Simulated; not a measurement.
An ordered 4-atom cell of Na2IBr on the rocksalt lattice (R-3m), relaxed with r2SCAN, was run in a PAW code under altered settings. All numbers are computed, without spin polarisation but where a row says otherwise.

```
Br I Na
1.0
     2.19624    1.26800    7.16364
    -2.19624    1.26800    7.16364
     0.00000   -2.53600    7.16364
Br I Na
1 1 2
Direct
  0.00000 0.00000 0.00000
  0.50000 0.50000 0.50000
  0.25626 0.25626 0.25626
  0.74374 0.74374 0.74374
```

The base run's other keys:
```yaml
kpoints:
  mp_grid: { grid: [4, 4, 4] }
hamiltonian:
  xc: hse06
scf:
  occupations: { method: fixed }
  n_extra_bands: 5
```

It takes 11 iterations with 2381 plane waves at 420 eV and 13 k points, and leaves a mean stress of +0.35 GPa. The gap over this mesh is 4.368 eV. It ran on 4 threads of Arm Neoverse N1, with other jobs on the host.

Outcomes, with energy and stress as changes against the base:

| setting | outcome | ΔF (meV/atom) | Δ mean stress (GPa) | gap on the mesh (eV) | iterations | wall time |
| --- | --- | --- | --- | --- | --- | --- |
| PBE hybrid, exx coeff 0.2, omega 0.1 1/Å | converged | – | 0.0 | 4.414 | 11 | 38 s |
| hamiltonian.xc: cam_b3lyp | converged | – | -0.1 | 7.064 | 13 | 42 s |
| PBE hybrid, exx coeff -0.2, omega 0.3 1/Å | refused | – | – | – | – | 0.04 s |
| kpoints.mp_grid.grid: [5, 5, 5] | converged | -1.0 | 0.0 | 4.367 | 11 | 70 s |

A dash marks a value that wasn't obtained or can't be compared. Stress is positive in compression. The base took 41 s.

- PBE hybrid, exx coeff 0.2, omega 0.1 1/Å. That is 20 % exact exchange, screened with ω = 0.1 1/Å, against HSE06's 25 % screened at 0.208 1/Å. The mean stress moves by 0.0 GPa and the gap on the mesh by +0.046 eV (to 4.414). Totals of different functionals aren't comparable. The program warns that on this mesh the truncation of the exchange isn't bounded, so part of the change can be an error of the mesh.
- hamiltonian.xc: cam_b3lyp. The mean stress moves by -0.1 GPa and the gap on the mesh by +2.696 eV (to 7.064). It's another functional on the same cell, so totals aren't comparable.
- PBE hybrid, exx coeff -0.2, omega 0.3 1/Å. The input is refused before any iteration. Error: invalid value for `hamiltonian.xc.exx.coeff`: must be finite and in (0, 1]; got -0.2
- kpoints.mp_grid.grid: [5, 5, 5]. The free energy moves by -1.0 meV an atom, the mean stress by 0.0 GPa and the gap on the mesh by -0.001 eV (to 4.367). The difference shows how far the base mesh is converged.

No spin-orbit coupling is included; it can move band edges with weight on the heavy atoms by tenths of an eV.

The stress of a hybrid is loosely converged in these runs.
